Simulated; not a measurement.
# What a trial cell of Cs4TaGa relaxes into

Method: DFT PBE, scalar-relativistic, plane waves, PAW. Cutoff 420 eV, Γ-centred k mesh, Gaussian smearing, no spin polarisation in the final step.

Cs4TaGa was placed on the zircon structure type (I4_1/amd, No. 141), with Ga in place of Zr, Ta in place of Si, Cs in place of O, at a guessed volume.

```xyz
12
Lattice="-5.1389 5.1389 4.6537 5.1389 -5.1389 4.6537 5.1389 5.1389 -4.6537" Properties=species:S:1:pos:R:3 pbc="T T T"
Cs    5.1389    3.2447   -1.6651
Cs    7.0331    0.0000    0.6618
Cs    0.0000    1.8942    2.9886
Cs    3.2447    0.0000    0.6618
Cs    5.1389    1.8942    3.9919
Cs    1.8942    0.0000    6.3187
Cs    5.1389   -1.8942    3.9919
Cs    3.2447    5.1389    1.6651
Ta    5.1389    0.0000    2.3268
Ta    0.0000    0.0000    4.6537
Ga    0.0000    5.1389    2.3268
Ga    0.0000    0.0000    0.0000
```

Cell and atoms relax at zero pressure; the relaxation can't lower the symmetry of the start. After a coarse first stage the cell is made exact in the group found at 0.06 Å.

The zero of energy is the elements' standard structures at the same level; no fitted shifts are applied.

(1) What does it relax into?

(2) What are its volume, energy, density and gap?

Answers

(1) It keeps I4_1/amd (No. 141), but not the shape of the type it started on. Conventional cell: a = 13.888 Å, c = 6.998 Å. Cs has 2 Cs at 3.50 Å, 1 Ta at 3.51 Å and 1 Ga at 3.65 Å (next Ga at 4.30 Å); around Ta lie 2 Ga at 3.50 Å, 4 Cs at 3.51 Å and 4 Cs at 4.41 Å; around Ga lie 2 Ta at 3.50 Å, 4 Cs at 3.65 Å and 4 Cs at 4.30 Å.

```
Cs Ta Ga
1.0
    -6.94379    6.94379    3.49907
     6.94379   -6.94379    3.49907
     6.94379    6.94379   -3.49907
Cs Ta Ga
8 2 2
Direct
  0.13030 0.37512 0.75519
  0.12512 0.86993 0.74481
  0.61993 0.37512 0.24481
  0.12512 0.38030 0.25519
  0.61970 0.87488 0.74481
  0.62488 0.86970 0.24481
  0.13007 0.87488 0.25519
  0.62488 0.38007 0.75519
  0.25000 0.75000 0.50000
  0.50000 0.50000 0.00000
  0.75000 0.25000 0.50000
  0.00000 0.00000 0.00000
```

(2) The volume per atom is 56.24 Å³. The density is 3.85 g/cm³ and the energy over the elements is 1.19 eV/atom. The gap on the 6×6×6 mesh is 0 eV (a metal).

The final run used a 6×6×6 mesh on its 12-atom cell and 0.10 eV smearing. For metals, differences of a few meV/atom aren't resolved. Spin–orbit coupling is left out. Symmetry constrained the relaxation, so the result can be a saddle point. The steps took roughly 27 core-minutes in all.